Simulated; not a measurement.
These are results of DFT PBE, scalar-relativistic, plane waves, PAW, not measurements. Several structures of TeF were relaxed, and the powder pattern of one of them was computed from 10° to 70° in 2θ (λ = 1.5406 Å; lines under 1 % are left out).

Cu Kα1 powder pattern (kinematic, no thermal factors).
2θ (°) (relative intensity): 23.03 (64), 38.05 (100), 44.94 (33), 54.90 (16), 60.31 (14), 68.74 (33)

Task: Which structure gives it?
1.

Space group Fd-3m:1 (No. 227). a = 6.684 Å, b = 6.684 Å, c = 6.684 Å, α = 90.00°, β = 90.00°, γ = 90.00°
| atom | site | symmetry | x | y | z |
| --- | --- | --- | --- | --- | --- |
| Te | 8a | -43m | 0.2500 | 0.2500 | 0.2500 |
| F | 8b | -43m | 0.2500 | 0.7500 | 0.2500 |

2.

Space group Pm-3m (No. 221). a = 3.265 Å, b = 3.265 Å, c = 3.265 Å, α = 90.00°, β = 90.00°, γ = 90.00°
```tsv
atom	site	symmetry	x	y	z
Te	1a	m-3m	0.0000	0.0000	0.0000
F	1b	m-3m	0.5000	0.5000	0.5000
```

3.

Space group I4/mmm (No. 139). a = 5.019 Å, b = 5.019 Å, c = 4.306 Å, α = 90.00°, β = 90.00°, γ = 90.00°
```csv
atom,site,symmetry,x,y,z
Te,2a,4/mmm,0.0000,0.0000,0.0000
F,2b,4/mmm,0.0000,0.0000,0.5000
```

Result: 1. Its strongest line, at 2θ = 38.05°, has d = λ/(2 sin θ) = 2.363 Å and is the (2 2 0) reflection of the conventional Fd-3m cell with a = 6.684 Å. The others have their strongest lines at 39.0° (2); 25.1° (3).

The cells needn't be stable.
